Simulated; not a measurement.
PBi, AsBi, SbBi: one prototype (puckered monolayer), with P, As, Sb on the same site. Each was relaxed with r2SCAN in a PAW code, and the gaps are read on those cells (d direct, i indirect). Simulated, non-magnetic, generated structures, which need not be known phases.

```tsv
compound	a (Å)	b (Å)	gap, PBE (eV)
PBi	4.554	3.999	0.18 d (Γ–X (0.80))
AsBi	4.733	4.141	0.05 d (Γ–X (0.80))
```

(1) Fill in the row for SbBi.

Results:

(1)

| compound | a (Å) | b (Å) | gap, PBE (eV) |
| --- | --- | --- | --- |
| SbBi | 5.038 | 4.415 | 0.17 d (Γ–X (0.80)) |

Sb has 1 Sb at 2.82 Å and 2 Bi at 2.98 Å; Bi has 2 Sb at 2.98 Å and 1 Bi at 3.01 Å.

Spin-orbit coupling is left out; in compounds of Pb, Bi, Tl or Hg it can lower a gap by up to about 1 eV, split its edges or invert the bands.

Gaps or overlaps of about a tenth of an eV are at the limit of these meshes: between the points read a gap can be smaller or closed.

Time and hardware: 4 of the runs behind this (inputs of 4 atoms) needed 14 s to 1.8 min of wall time each, on 2 threads of AMD EPYC 7R13 (Zen 3), where recorded, plus one NVIDIA H100 GPU for 2 of the runs. Some hosts were shared with other jobs. The program was a development build.
